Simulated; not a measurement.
# Formation energy of zincblende-structured TiSe

Method: PBE, scalar-relativistic; collinear spin; PAW, 420 eV, 10×10×10 k-mesh, Gaussian smearing of 0.05 eV. The datasets are the program's generated set soft_2.

The start was a prototype's sites filled with these elements. The Crystallography Open Database lists the compound in space groups Pnma, P63/mmc, so this is a trial structure.

Symmetry: F-43m, No. 216, cubic system. Conventional cell: a = 5.815 Å, b = 5.815 Å, c = 5.815 Å, α = 90.00°, β = 90.00°, γ = 90.00°. Around Ti (site symmetry -43m) lie 4 Se at 2.52 Å. Se (site symmetry -43m) has 4 Ti at 2.52 Å as nearest neighbours. (Neighbours are counted to 15 % beyond the shortest distance.)

The elements were computed in their standard states with the same datasets, cutoff and functional. The compound's run is ferromagnetic, with site spin moments Ti 1.04 μB. Total energies depend on the potentials used, so only differences within one code and one set of settings carry meaning.

Energy of the relaxed cell (2 atoms, smearing extrapolated to zero): -7969.976 eV. Elements, in eV/atom: Ti -2499.667, Se -5469.079.

What is the formation energy?

[-7969.976 − (1 × -2499.667 + 1 × -5469.079)] / 2 = -0.62 eV/atom, or -59 kJ per mole of atoms.

The value is for 0 K, without zero-point energy. Uncorrected semilocal values for oxides, chalcogenides and halides often miss by tenths of an eV an atom. A negative value shows stability against the elements alone, not against other compounds or structures.

The run wasn't fully tested for a lower electronic state. Site moments are of spin, integrated over atomic spheres.

A run of the calculation behind this (2 atoms in its input, 2 SCF iterations) took 25 s on 2 threads of Arm Neoverse V2, with a peak memory of 0.43 GiB. Command: `dft run input.yaml --threads 2 --pin off --max-ram 2662MiB --backend cpu --events-out ev --progress --plain --runs-dir out`. The host was shared with other jobs. The program was a development build.
